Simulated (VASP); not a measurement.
# In3Sb (Im-3m) in VASP: a series of runs, part 2 of 2

VASP 6.6.1.

## Step 5: Relaxation of cell and atoms, PBE (random cell by space group and Wyckoff sites (Im-3m, No. 229))

Contents of INCAR:

```
  PREC = Accurate
  ENCUT = 600
  EDIFF = 1E-6
  ISMEAR = 0
  SIGMA = 0.1
  LREAL = False
  LASPH = True
  NELM = 80
  ALGO = Fast
  ISIF = 3
  LWAVE = False
  LCHARG = False
  GGA = PE
  IBRION = 2
  NSW = 90
  EDIFFG = -0.04
```

Contents of KPOINTS:

```
Automatic mesh
0
Gamma
  4 4 4
```

Contents of POSCAR:

```
In3Sb
1.0
   -3.2958343300      3.2958343300      3.2958343300
    3.2958343300     -3.2958343300      3.2958343300
    3.2958343300      3.2958343300     -3.2958343300
In Sb
3 1
Direct
    0.0000000000      0.5000000000      0.5000000000
    0.5000000000      0.0000000000      0.5000000000
    0.5000000000      0.5000000000      0.0000000000
    0.0000000000      0.0000000000      0.0000000000
```

Potentials or basis: VASP PAW PBE potentials, release 64 (In_d, Sb).

On the command line:

```sh
cat potpaw_PBE.64/In_d/POTCAR potpaw_PBE.64/Sb/POTCAR > POTCAR
mpirun -np 1 vasp_std > vasp.out
```

OUTCAR:

```text
PREC = Accurate
   ENCUT = 600
   EDIFF = 1E-6
   ISMEAR = 0
   LREAL = False
   LASPH = True
   NELM = 80
   ISIF = 3
   GGA = PE
   IBRION = 2
   NSW = 90
   EDIFFG = -0.04

 ion  position               nearest neighbor table
   1  0.000  0.500  0.500-   2 3.30   3 3.30   4 3.30   4 3.30   3 3.30   2 3.30
   2  0.500  0.000  0.500-   1 3.30   3 3.30   4 3.30   3 3.30   4 3.30   1 3.30
   3  0.500  0.500  0.000-   1 3.30   2 3.30   4 3.30   2 3.30   1 3.30   4 3.30
   4  0.000  0.000  0.000-   1 3.30   2 3.30   3 3.30   1 3.30   2 3.30   3 3.30

  LATTYP: Found a body centered cubic cell.
 ALAT       =     6.5916686600

  Lattice vectors:

 A1 = (  -3.2958343300,   3.2958343300,   3.2958343300)
 A2 = (   3.2958343300,  -3.2958343300,   3.2958343300)
 A3 = (   3.2958343300,   3.2958343300,  -3.2958343300)

Analysis of symmetry for initial positions (statically):
=====================================================================
 Subroutine PRICEL returns:
 Original cell was already a primitive cell.

 Routine SETGRP: Setting up the symmetry group for a
 body centered cubic supercell.

 Subroutine GETGRP returns: Found 48 space group operations
 (whereof 48 operations were pure point group operations)
 out of a pool of 48 trial point group operations.

The static configuration has the point symmetry O_h .

Analysis of symmetry for dynamics (positions and initial velocities):
=====================================================================
 Subroutine PRICEL returns:
 Original cell was already a primitive cell.

 Routine SETGRP: Setting up the symmetry group for a
 body centered cubic supercell.

 Subroutine GETGRP returns: Found 48 space group operations
 (whereof 48 operations were pure point group operations)
 out of a pool of 48 trial point group operations.

The dynamic configuration has the point symmetry O_h .

 Subroutine INISYM returns: Found 48 space group operations
 (whereof 48 operations are pure point group operations),
 and found     1 'primitive' translations

----------------------------------------------------------------------------------------

                                     Primitive cell

  volume of cell :     143.2043

  direct lattice vectors                    reciprocal lattice vectors
    -3.295834330  3.295834330  3.295834330     0.000000000  0.151706655  0.151706655
     3.295834330 -3.295834330  3.295834330     0.151706655  0.000000000  0.151706655
     3.295834330  3.295834330 -3.295834330     0.151706655  0.151706655  0.000000000

  length of vectors
     5.708552513  5.708552513  5.708552513     0.214545608  0.214545608  0.214545608

  position of ions in fractional coordinates (direct lattice)
     0.000000000  0.500000000  0.500000000
     0.500000000  0.000000000  0.500000000
     0.500000000  0.500000000  0.000000000
     0.000000000  0.000000000  0.000000000

  ion indices of the primitive-cell ions
   primitive index   ion index
                 1           1
                 2           2
                 3           3
                 4           4

----------------------------------------------------------------------------------------

 KPOINTS: Automatic mesh

Automatic generation of k-mesh.
 Grid dimensions read from file:
 generate k-points for:    4    4    4

 Generating k-lattice:

  Cartesian coordinates                     Fractional coordinates (reciprocal lattice)
     0.000000000  0.037926664  0.037926664     0.250000000  0.000000000  0.000000000
     0.037926664  0.000000000  0.037926664     0.000000000  0.250000000  0.000000000
     0.037926664  0.037926664  0.000000000     0.000000000  0.000000000  0.250000000

  Length of vectors
     0.053636402  0.053636402  0.053636402

  Shift w.r.t. Gamma in fractional coordinates (k-lattice)
     0.000000000  0.000000000  0.000000000

 Subroutine IBZKPT returns following result:
 ===========================================

 Found      8 irreducible k-points:

 Following reciprocal coordinates:
            Coordinates               Weight
  0.000000  0.000000  0.000000      1.000000
  0.250000  0.000000  0.000000     12.000000
  0.500000  0.000000  0.000000      6.000000
  0.250000  0.250000  0.000000     24.000000
  0.250000  0.250000  0.250000      2.000000
 -0.250000  0.250000  0.250000      6.000000
  0.500000  0.500000  0.250000     12.000000
  0.500000  0.500000  0.500000      1.000000
   k-points           NKPTS =      8   k-points in BZ     NKDIM =      8   number of bands    NBANDS=     26
   number of dos      NEDOS =    301   number of ions     NIONS =      4
   total plane-waves  NPLWV = 110592
   dimension x,y,z NGX =    48 NGY =   48 NGZ =   48
   dimension x,y,z NGXF=    96 NGYF=   96 NGZF=   96
   ions per type =               3   1
   NGX,Y,Z   is equivalent  to a cutoff of  13.98, 13.98, 13.98 a.u.
   NGXF,Y,Z  is equivalent  to a cutoff of  27.96, 27.96, 27.96 a.u.
 SYSTEM =  unknown system
   PREC   = accura    normal or accurate (medium, high low for compatibility)
   ISTART =      0    job   : 0-new  1-cont  2-samecut
   ICHARG =      2    charge: 1-file 2-atom 10-const
   ISPIN  =      1    spin polarized calculation?
   LNONCOLLINEAR =      F non collinear calculations
   LSORBIT =      F    spin-orbit coupling
   LASPH  =      T    aspherical Exc in radial PAW
   ENCUT  =  600.0 eV  44.10 Ry    6.64 a.u.  11.40 11.40 11.40*2*pi/ulx,y,z
   NELM   =     80;   NELMIN=  2; NELMDL= -5     # of ELM steps
   EDIFF  = 0.1E-05   stopping-criterion for ELM
   LREAL  =      F    real-space projection
   EDIFFG = -.4E-01   stopping-criterion for IOM
   NSW    =     90    number of steps for IOM
   IBRION =      2    ionic relax: 0-MD 1-quasi-New 2-CG
   NFREE  =      1    steps in history (QN), initial steepest desc. (CG)
   ISIF   =      3    stress and relaxation
   ISYM   =      2    0-nonsym 1-usesym 2-fastsym
   POTIM  = 0.5000    time-step for ionic-motion
   TEBEG  =    0.0;   TEEND  =   0.0 temperature during run
   PSTRESS=    0.0 pullay stress
   NELECT =      44.0000    total number of electrons
   NUPDOWN=      -1.0000    fix difference up-down
   EMIN   =  10.00;   EMAX   =-10.00  energy-range for DOS
   EFERMI =   0.00;   METHOD = LEGACY
   ISMEAR =     0;   SIGMA  =   0.10  broadening in eV -4-tet -1-fermi 0-gaus
   EFERMI_NEDOS =   21; number of points for ismear=-14 and -15
   IALGO  =     68    algorithm
   IMIX   =      4    mixing-type and parameters
     AMIX     =   0.40;   BMIX     =  1.00
     AMIX_MAG =   1.60;   BMIX_MAG =  1.00
  volume/ion in A,a.u.               =      35.80       241.60
  Fermi-wavevector in a.u.,A,eV,Ry     =   1.104690  2.087561 16.603728  1.220340
  Thomas-Fermi vector in A             =   2.241166
   LORBIT       =      0    0 simple, 1 ext, 2 COOP (PROOUT), +10 PAW based schemes
   GGA     = PE    functional components
   LHFCALC =     F    Hartree Fock is set to
   AEXX    =    0.0000 exact exchange contribution
   IVDW    =     0    specifies the selected vdW correction
   LEPSILON=     F    determine dielectric tensor
   LRPA    =     F    only Hartree local field effects (RPA)
 conjugate gradient relaxation of ions
 non-spin polarized calculation
 RMM-DIIS sequential band-by-band and
 Gauss-broadening in eV      SIGMA  =   0.10
  energy-cutoff  :      600.00
  volume of cell :      143.20
 maximum number of plane-waves:      4874
 NGX is ok and might be reduce to    48
   NGX = 23   NGY = 23   NGZ = 23

--------------------------------------- Ionic step        1  -------------------------------------------

 number of electron      44.0000019 magnetization

 Free energy of the ion-electron system (eV)
  ---------------------------------------------------
  ext. energy  EPLUGINS =         0.00000000
  ---------------------------------------------------
  free energy    TOTEN  =       -11.16663414 eV

  energy without entropy =      -11.14676805  energy(sigma->0) =      -11.15670110

 E-fermi :   4.7167     XC(G=0):  -8.7804

 val. band max:        4.6407557605   @ k =   0.5000   0.5000   0.2500
 cond. band min:       4.7379165857   @ k =  -0.2500   0.2500   0.2500
 fundamental gap:      0.0971608252
 Fermi energy:         4.7166984466

 k-point     1 :       0.0000    0.0000    0.0000
  band No.  band energies     occupation
      1     -10.1246      2.00000
      2     -10.1246      2.00000
      3     -10.0103      2.00000
      4      -9.9960      2.00000
      5      -9.9960      2.00000
      6      -9.9960      2.00000
[... 294 lines left out ...]
  energy  without entropy=      -11.5702408042  energy(sigma->0) =      -11.57643339

--------------------------------------- Ionic step        3  -------------------------------------------

 number of electron      43.9999989 magnetization

 Free energy of the ion-electron system (eV)
  ---------------------------------------------------
  ext. energy  EPLUGINS =         0.00000000
  ---------------------------------------------------
  free energy    TOTEN  =       -11.62223310 eV

  energy without entropy =      -11.60835945  energy(sigma->0) =      -11.61529627

 E-fermi :   6.7767     XC(G=0):  -9.6686

 val. band max:        6.4469569889   @ k =   0.5000   0.5000   0.2500
 cond. band min:       6.8172769201   @ k =  -0.2500   0.2500   0.2500
 fundamental gap:      0.3703199312
 Fermi energy:         6.7766637671

 k-point     1 :       0.0000    0.0000    0.0000
  band No.  band energies     occupation
      1      -8.4042      2.00000
      2      -8.4042      2.00000
      3      -8.2632      2.00000
      4      -8.2083      2.00000
      5      -8.2083      2.00000
      6      -8.2083      2.00000
[... 252 lines left out ...]
  FREE ENERGIE OF THE ION-ELECTRON SYSTEM (eV)
  ---------------------------------------------------
  free  energy   TOTEN  =       -11.6222330992 eV

  energy  without entropy=      -11.6083594488  energy(sigma->0) =      -11.61529627

 reached required accuracy - stopping structural energy minimisation
```

OSZICAR:

```text
N       E                     dE             d eps       ncg     rms          rms(c)
DAV:   1     0.376499471196E+03    0.37650E+03   -0.22071E+04   416   0.209E+03
DAV:   2     0.202664826923E+02   -0.35623E+03   -0.35339E+03   416   0.458E+02
DAV:   3    -0.101207298947E+02   -0.30387E+02   -0.29706E+02   506   0.157E+02
[... 47 lines left out ...]
RMM:  12    -0.116222370144E+02   -0.61720E-05   -0.60722E-05   542   0.586E-02    0.124E-01
RMM:  13    -0.116222315179E+02    0.54965E-05   -0.23124E-05   469   0.579E-02    0.323E-02
RMM:  14    -0.116222368132E+02   -0.52954E-05   -0.29314E-05   430   0.642E-02    0.720E-02
RMM:  15    -0.116222333453E+02    0.34679E-05   -0.49370E-05   428   0.946E-02    0.196E-02
RMM:  16    -0.116222330992E+02    0.24610E-06   -0.32627E-06   301   0.197E-02
   3 F= -.11622233E+02 E0= -.11615296E+02  d E =-.455599E+00
```

Wall time 2.2 min (1 thread of AMD EPYC 9R45 (Zen 5), shared host); peak memory 0.31 GiB.

Results:

```
Free energy                            : -11.6222 eV
Relaxed volume                         : 29.22 Å³/atom
Relaxed cell                           : a = 5.335 Å, b = 5.335 Å, c = 5.335 Å, α = 109.47°, β = 109.47°, γ = 109.47°
Space group after relaxing (to 0.05 Å) : Im-3m (No. 229)
Energy gained by relaxing              : 113.9 meV/atom
Ionic steps                            : 3
Pressure after relaxing                : 0.1 GPa
Band gap on the k mesh                 : none (metal or under the smearing width)
```

Step by step:
| step | energy change (eV) | largest force (eV/Å) | pressure (GPa) | volume (Å³) |
| --- | --- | --- | --- | --- |
| 1 | 0.0000 | 0.0000 | -4.45 | 143.20 |
| 2 | -0.4160 | 0.0000 | -1.87 | 123.55 |
| 3 | -0.4556 | 0.0000 | 0.10 | 116.88 |

Final structure:
```
In Sb
1.0
    -3.08009    3.08009    3.08009
     3.08009   -3.08009    3.08009
     3.08009    3.08009   -3.08009
In Sb
3 1
Direct
  0.00000 0.50000 0.50000
  0.50000 0.00000 0.50000
  0.50000 0.50000 0.00000
  0.00000 0.00000 0.00000
```

Levels at points of the mesh, in eV from the Fermi level:
```
           k point  band 19  band 20  band 21  band 22  band 23  band 24  band 25  band 26
(0.00, 0.00, 0.00)    -2.61    -2.61    -2.23    -2.23    -0.94    -0.94    -0.94     3.11
(0.50, 0.00, 0.00)    -4.23    -3.02    -1.68     0.06     0.82     1.32     1.49     3.36
(0.50, 0.50, 0.50)    -4.36    -4.36    -4.36     0.68     0.68     0.68     0.83     6.11
```

Caveat: the volume moved by over 15 % at a fixed basis, so the end points are rough.

## Step 6: The runs side by side

| task | cell | k mesh | cutoff (eV) | gap on the mesh (eV) | pressure (GPa) | relaxed volume (Å³/atom) |
| --- | --- | --- | --- | --- | --- | --- |
| single point | random cell by space group and Wyckoff sites (Im-3m, No. 229) | 10 × 10 × 10 | 520 | none | 0.0 | - |
| relaxation of cell and atoms | relaxed from: random cell by space group and Wyckoff sites (Im-3m, No. 229) | 10 × 10 × 10 | 600 | none | 0.0 | 29.47 |
| single point | random cell by space group and Wyckoff sites (Im-3m, No. 229) | 4 × 4 × 4 | 520 | none | -0.1 | - |
| relaxation of cell and atoms | relaxed from: random cell by space group and Wyckoff sites (Im-3m, No. 229) | 4 × 4 × 4 | 600 | none | 0.1 | 29.22 |

Alike in all rows: level PBE; potentials or basis VASP PAW PBE potentials, release 64 (In_d, Sb); no spin polarisation; smearing gaussian 0.1 eV.

Caveats: the volume moved by over 15 % at a fixed basis, so the end points are rough (some runs).

Total energies depend on the potentials used, so only differences within one code and one set of settings carry meaning.
